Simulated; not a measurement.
**How far is PAW off for SbRh?**

```xyz
2
Lattice="0.0000 2.9522 2.9522 2.9522 0.0000 2.9522 2.9522 2.9522 0.0000" Properties=species:S:1:pos:R:3 pbc="T T T"
Rh    0.0000    0.0000    0.0000
Sb    1.4761    1.4761    1.4761
```

Atoms are numbered in the order listed.

Conventional cell: a = 5.904 Å, b = 5.904 Å, c = 5.904 Å, α = 90.00°, β = 90.00°, γ = 90.00°. Rh (atom 1) has 4 Sb at 2.56 Å as nearest neighbours. Sb (atom 2) has 4 Rh at 2.56 Å as nearest neighbours.

The structure comes from a relaxation in the same program, started in the zincblende type, and has space group F-43m. Whether it is a known phase or the ground state wasn't checked.

Spin–orbit coupling is left out, though it moves levels of the heavy atoms by tenths of an eV or more.

Levels of theory: DFT, PBE, PAW with the program's default frozen-core files, scalar-relativistic; DFT, PBE, all-electron PAW with datasets made for the crystal, scalar-relativistic; DFT, PBE, all-electron LAPW, scalar-relativistic.

For PAW: a Γ-centred 11×11×11 k mesh, Fermi–Dirac smearing of 0.08 eV, cutoff 420 eV, no spin polarisation. The crystal-made all-electron datasets (AE datasets) take a cutoff of 300 eV at this cell. LAPW targets a basis error of 0.25 meV/atom. The runs share mesh, smearing and spin set-up. Plane-wave (PAW) pressures include the program's estimate of the Pulay term.

Stress and pressure are positive in compression.

Levels count from the Fermi level.

| quantity | PAW | AE datasets | LAPW |
| --- | --- | --- | --- |
| pressure (GPa) | 0.01 | 0.01 | 0.01 |
| highest filled level at Γ (eV) | -1.862 | -1.862 | -1.862 |
| lowest empty level at Γ (eV) | 4.428 | 4.432 | 4.432 |
| highest filled level at X (eV) | -0.062 | -0.062 | -0.062 |
| highest filled level at W (eV) | -0.808 | -0.808 | -0.808 |
| lowest empty level at W (eV) | 0.454 | 0.455 | 0.455 |

PAW's pressure differs from the LAPW value by about 0.01 GPa or less.

Cost: 3 timed runs behind this (inputs of 2 atoms) took 13 to 24 s of wall time each, on one thread (processor not recorded). Launch command: `dft run input.yaml --threads 1 --pin off --max-ram 2048MiB --backend cpu --events-out ev --progress --plain --runs-dir out`. The program was a development build.
